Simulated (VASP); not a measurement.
# Si: convergence, charges projected on sites

Si, Fd-3m (no. 227), 2 atoms in the cell. R2SCAN, site projections; PAW potentials Si (PBE set). VASP 6.6.1.

Wanted: projected electrons within 0.01 e.

Projected electrons: the deviation is the largest of any single atom's charge.

POSCAR:
```
Si
1.0
    0.0000000000      2.7218511865      2.7218511865
    2.7218511865      0.0000000000      2.7218511865
    2.7218511865      2.7218511865      0.0000000000
Si
2
Direct
    0.5000000000      0.5000000000      0.5000000000
    0.7500000000      0.7500000000      0.7500000000
```

The series start from Cutoff ENCUT (eV): 500; k mesh: 7 × 7 × 7; PREC: Accurate. Each series keeps the choices made before it, and each single choice may use up half of a tolerance. Times cover all steps of a run.

## Cutoff ENCUT (eV)

| Cutoff ENCUT (eV) | Projected electrons, largest deviation (e) | Time (s) |
|---|---|---|
| 300 | 0.003 | 11 |
| 400 | 0.000 | 20 |
| 500 | 0.000 | 20 |
| 700 (reference) | 0.000 | 50 |

Chosen: 300, the loosest value from which every tighter one stays within half of the tolerance.

## k mesh

| k mesh | Projected electrons, largest deviation (e) | Time (s) |
|---|---|---|
| 3 × 3 × 3 | 0.013 | 10 |
| 5 × 5 × 5 | 0.004 | 14 |
| 7 × 7 × 7 | 0.001 | 11 |
| 9 × 9 × 9 | 0.001 | 22 |
| 12 × 12 × 12 (reference) | 0.000 | 30 |

Chosen: 5 × 5 × 5.

The chosen value ran slower here than the next tighter one.

## PREC

| PREC | Projected electrons, largest deviation (e) | Time (s) |
|---|---|---|
| Accurate | 0.000 | 14 |
| Normal | 0.001 | 6.9 |
| Single | 0.001 | 8.6 |

Chosen: Normal, the fastest of those that stay within half of the tolerance.

## All choices together

| Input | Projected electrons, largest deviation (e) | Time (s) |
|---|---|---|
| program defaults, k points 0.5 per Å apart (naive) | 0.016 | 3.8 |
| chosen settings | 0.004 | 6.9 |
| reference settings throughout | 0.000 | 79 |

The tolerance is met.

## The input

INCAR.step1:
```
SYSTEM = Si
  PREC = Normal
  ENCUT = 300
  EDIFF = 1E-6
  ISMEAR = 0
  SIGMA = 0.02
  LASPH = .TRUE.
  LREAL = .FALSE.
  ALGO = Normal
  NELM = 120
  LWAVE = .TRUE.
  LCHARG = .FALSE.
  NBANDS = 11
  KPAR = 2
  METAGGA = R2SCAN
  LMIXTAU = .TRUE.
```

INCAR.step2, as INCAR.step1 but for:
```
- ALGO = Normal
- NELM = 120
- LWAVE = .TRUE.
+ ALGO = None
+ NELM = 1
+ ISTART = 1
+ LWAVE = .FALSE.
+ LORBIT = 11
```

INCAR.step3, as INCAR.step2 but for:
```
- LORBIT = 11
+ LORBIT = 1
+ RWIGS = 1.110
```

KPOINTS:
```
Automatic mesh
0
Gamma
  5 5 5
  0 0 0
```

Commands (each step's output is kept before the next begins):
```
cat potpaw_PBE.64/Si/POTCAR > POTCAR
cp INCAR.step1 INCAR
mpirun -np 2 vasp_std > vasp.out
cp INCAR.step2 INCAR
mpirun -np 2 vasp_std > vasp.out
cp INCAR.step3 INCAR
mpirun -np 2 vasp_std > vasp.out
```

Limits: no moments are computed without spin; projected charges hang on the spheres or projectors and don't add up to the electrons in the cell.

The chosen input took VASP 6.6.1 6.9 s on 2 cores (Intel Xeon Platinum 8488C (Sapphire Rapids)), a shared host.
